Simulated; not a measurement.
Structure optimisation: silver, hcp

Method: DFT, r2SCAN, plane waves (500 eV) with PAW, scalar-relativistic. (PAW data from PBE, frozen cores regenerated.)

k-point mesh 12×12×7, Fermi-Dirac smearing 0.1 eV, no spin polarisation. Cell and atoms relax.

Starting structure:

```xyz
2
Lattice="2.8894 0.0000 0.0000 -1.4447 2.5023 0.0000 0.0000 0.0000 4.7184" Properties=species:S:1:pos:R:3 pbc="T T T"
Ag    0.0000    1.6682    1.1796
Ag    1.4447    0.8341    3.5388
```

What cell does the relaxation end in?

P6_3/mmc with a = 2.915 Å, c = 4.715 Å (c/a = 1.617); 17.35 Å³ per atom against 17.06 at the start (1.7 %).

How much energy does the relaxation gain?

2.0 meV per atom.

Path of the relaxation (the plane waves are chosen anew near the end, which can shift the energy a little):

| step | E − E(final) (meV/atom) | V (Å³/atom) | P (GPa) | max force (eV/Å) |
| --- | --- | --- | --- | --- |
| 0 | 1.97 | 17.057 | 1.83 | 0.000 |
| 1 | 1.67 | 17.619 | -1.52 | 0.000 |
| 2 | 0.23 | 17.367 | -0.10 | 0.000 |
| 3 | 0.20 | 17.349 | 0.00 | 0.000 |
| 4 | 0.19 | 17.350 | 0.00 | 0.000 |
| 5 | 0.00 | 17.350 | 0.01 | 0.000 |

Cost: the r2SCAN relaxation behind this (2 atoms in its input) took 43 s on one thread of Intel Xeon Platinum 8259CL (Skylake/Cascade Lake). Launch command: `dft run input.yaml --threads 1 --pin off --max-ram 3584MiB --backend cpu --events-out ev --progress --plain --runs-dir out`. The host was shared, and the program was a development build.
